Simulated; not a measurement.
# B2O3: the cost of one run

Method: DFT PBE, scalar-relativistic, plane waves, PAW, unless a step names another level.

1 further run of the same task is left out (it didn't finish).

**1. The starting structure**

Symmetry: I2_13, No. 199, cubic system. Conventional cell: a = 6.911 Å, b = 6.911 Å, c = 6.911 Å, α = 90.00°, β = 90.00°, γ = 90.00°. B (site symmetry 3) is surrounded by 3 O at 1.37 Å. O (site symmetry 2) is surrounded by 2 B at 1.37 Å.

As a file:

```
CELL_PARAMETERS angstrom
-3.45553 3.45553 3.45553
3.45553 -3.45553 3.45553
3.45553 3.45553 -3.45553
ATOMIC_POSITIONS crystal
B 0.68622 0.68622 0.68622
B 0.00000 0.81378 0.50000
B 0.50000 0.00000 0.81378
B 0.81378 0.50000 0.00000
O 0.76483 0.75000 0.51483
O 0.51483 0.76483 0.75000
O 0.75000 0.51483 0.76483
O 0.25000 0.98517 0.73517
O 0.98517 0.73517 0.25000
O 0.73517 0.25000 0.98517
```

It is the end of an earlier relaxation with the same method, from a generated guess; it is a trial structure. At a tolerance of 0.02 Å it has space group I2_13 (No. 199); it has 16.50 Å³/atom, an uncorrected energy of -2.37 eV/atom over the elements and, on its mesh, gap 6.03 eV.

**2. Elastic constants, atoms relaxed**

input.yaml

```yaml
crystal:
  lattice:
    - [-3.4549949419, 3.4549949419, 3.4549949419]
    - [3.4549949419, -3.4549949419, 3.4549949419]
    - [3.4549949419, 3.4549949419, -3.4549949419]
  atoms:
    - { symbol: B, position: [0.6861596206, 0.6861596206, 0.6861596206] }
    - { symbol: B, position: [0.0, 0.8138403794, 0.5] }
    - { symbol: B, position: [0.5, 0.0, 0.8138403794] }
    - { symbol: B, position: [0.8138403794, 0.5, 0.0] }
    - { symbol: O, position: [0.7647624188, 0.75, 0.5147624188] }
    - { symbol: O, position: [0.5147624188, 0.7647624188, 0.75] }
    - { symbol: O, position: [0.75, 0.5147624188, 0.7647624188] }
    - { symbol: O, position: [0.25, 0.9852375812, 0.7352375812] }
    - { symbol: O, position: [0.9852375812, 0.7352375812, 0.25] }
    - { symbol: O, position: [0.7352375812, 0.25, 0.9852375812] }
basis:
  ecutwfc: 420
kpoints:
  mp_grid: { grid: [6, 6, 6] }
hamiltonian:
  xc: pbe
scf:
  occupations: { method: fixed }
output:
  forces: true
  stress: true
  eigenvalues: true
  polarization: {}
elastic:
  mode: relaxed_ion
  stencil: two_point
```

On the command line:

```
dft run input.yaml --threads 4 --pin off --max-ram 8192MiB --backend cpu --events-out ev --progress --plain --runs-dir out
```

**Question.** How long does this run take on 4 threads of Arm Neoverse V2, shared host, and how much memory does it need?

About 3 min, with a peak of 0.73 GiB.
